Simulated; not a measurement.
What a trial cell of ZnAg relaxes into

Computed with DFT PBE, scalar-relativistic, plane waves, PAW. Cutoff 420 eV, Γ-centred k mesh, Gaussian smearing, no spin polarisation in the final step.

The start puts ZnAg on the NaTl (B32) structure type (Fd-3m, No. 227), with Zn in place of Na, Ag in place of Tl, at a guessed volume.

```
CELL_PARAMETERS angstrom
0.00000 3.18149 3.18149
3.18149 0.00000 3.18149
3.18149 3.18149 0.00000
ATOMIC_POSITIONS crystal
Zn 0.50000 0.50000 0.50000
Zn 0.75000 0.75000 0.75000
Ag 0.00000 0.00000 0.00000
Ag 0.25000 0.25000 0.25000
```

Cell and atoms relax at zero pressure; the relaxation can't lower the symmetry of the start.

The zero of energy is the elements' standard structures at the same level; no fitted shifts are applied.

Task: Which crystal results?

Result: It keeps Fd-3m (No. 227). The result has the NaTl (B32) structure. Conventional cell: a = 6.405 Å. Zn has 4 Ag at 2.77 Å, 4 Zn at 2.77 Å and 6 Ag at 3.20 Å; Ag has 4 Ag at 2.77 Å, 4 Zn at 2.77 Å and 6 Zn at 3.20 Å.

```
Zn Ag
1.0
     0.00000    3.20254    3.20254
     3.20254    0.00000    3.20254
     3.20254    3.20254    0.00000
Zn Ag
2 2
Direct
  0.00000 0.00000 0.00000
  0.25000 0.25000 0.25000
  0.50000 0.50000 0.50000
  0.75000 0.75000 0.75000
```

Task: What are its volume, energy, density and gap?

Result: The volume per atom is 16.42 Å³ and the density is 8.76 g/cm³. The energy over the elements is 0.00 eV/atom and the gap on the 12×12×12 mesh is 0 eV (a metal).

The final run used a 12×12×12 mesh on its 4-atom cell and 0.10 eV smearing. The k mesh leaves about 4 meV/atom of noise in metals. Symmetry constrained the relaxation, so the result can be a saddle point.

Cost: 2 runs of about 0.76 core-minutes in all, on Arm Neoverse V1 (shared hosts).